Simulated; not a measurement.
Below is a relaxed structure of V3S4. The cell was found from a structure generator's guess, not taken from experiment.

All numbers below come from DFT PBE, scalar-relativistic, plane waves, PAW. Cutoff 420 eV, Γ-centred mesh, Gaussian smearing, collinear spin.

```
CELL_PARAMETERS angstrom
-2.96319 2.96319 2.96319
2.96319 -2.96319 2.96319
2.96319 2.96319 -2.96319
ATOMIC_POSITIONS crystal
V 0.00000 0.50000 0.50000
V 0.50000 0.00000 0.50000
V 0.50000 0.50000 0.00000
S 0.50000 0.50000 0.50000
S 0.00000 0.00000 0.50000
S 0.00000 0.50000 0.00000
S 0.50000 0.00000 0.00000
```

The zero of energy is the elements' standard structures at the same level; no fitted shifts are applied.

(1) Find its symmetry and describe it.

(2) What is its formation energy per atom?

(3) Is it a metal?

(4) Which magnetic moments does it keep?

Results:

(1) Im-3m (No. 229). Conventional cell: a = 5.926 Å. V has 8 S at 2.57 Å and 4 V at 2.96 Å; S is surrounded by 6 V at 2.57 Å and 6 S at 2.96 Å.

(2) −0.37 eV/atom. Whether it is stable depends on the other phases of the system, which aren't compared here.

(3) Yes, bands cross the Fermi level on the 10×10×10 mesh.

(4) 0.24 μB per atom net, the space between the atoms included; by site: V 1.3 (×2), -1.1 μB.

The last run used collinear spin, a 10×10×10 mesh for its 7-atom cell and Gaussian smearing of 0.10 eV. No Hubbard U is applied to the 3d shell of V. The reference form of S is held partly by dispersion forces, which this level lacks. Another magnetic order may lie lower. A structure relaxed within its symmetry needn't be a true minimum.

Wall times with 7 atoms in the input, where recorded: PBE single point, 22 s; PBE cell relaxation (2 runs), 1.7 to 6.6 min each. They ran on one thread of Arm Neoverse V1. Launch command: `dft run input.yaml --threads 1 --pin off --max-ram 2560MiB --backend cpu --events-out ev --progress --plain --runs-dir out`. This isn't a like-for-like benchmark. The hosts were shared, and the program was a development build.
